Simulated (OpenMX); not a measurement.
The system is CuO.

```
Cu O
1.0
     2.55255    0.00000    0.00000
     0.00000    2.55255    0.00000
     0.00000    0.00000    2.55255
Cu O
1 1
Cartesian
  0.0000 0.0000 0.0000
  1.2763 1.2763 1.2763
```

Measurements of this composition are mostly on another form, of space group No. 15.

Base run:

| Item | Value |
| --- | --- |
| Program | OpenMX 3.8.5 |
| Functional | PBE |
| Potentials or basis | OpenMX 2013 PBE set, Cu6.0H-s3p2d2, O6.0-s2p2d1, grid cutoff 500 Ry |
| k mesh | 11 × 11 × 11 |
| Occupations | fermi-dirac, width 0.05 eV |
| Spin | no spin polarisation |

Its results: pressure 23.3 GPa.

Task: The run is repeated on the same cell with these changes: functional from PBE to LDA; potentials or basis from OpenMX 2013 PBE set, Cu6.0H-s3p2d2, O6.0-s2p2d1, grid cutoff 500 Ry to OpenMX 2013 LDA set, Cu6.0H-s3p2d2, O6.0-s2p2d1, grid cutoff 500 Ry. What comes out?

Result: Pressure 4.1 GPa.

Caveats: the basis of atomic orbitals isn't converged, which shifts pressures, moduli and gaps; an odd number of electrons without spin polarisation forces a metal; a magnetic or distorted state may lie lower; the run has no spin polarisation; so large a pressure means that the cell lies far from this level's equilibrium, or that cutoff or potentials fall short (some runs).

Not every run made on this cell is shown here.

Wall times with 2 atoms in the input: PBE single point, 4.3 min on one thread of Intel Xeon Platinum 8488C (Sapphire Rapids); LDA band structure, 5.1 min on one thread of Intel Xeon Platinum 8259CL (Skylake/Cascade Lake). Launch command: `openmx CuO.dat -nt 1 > CuO.std`. Each time covers all that its run computed. The hosts were shared with other jobs.
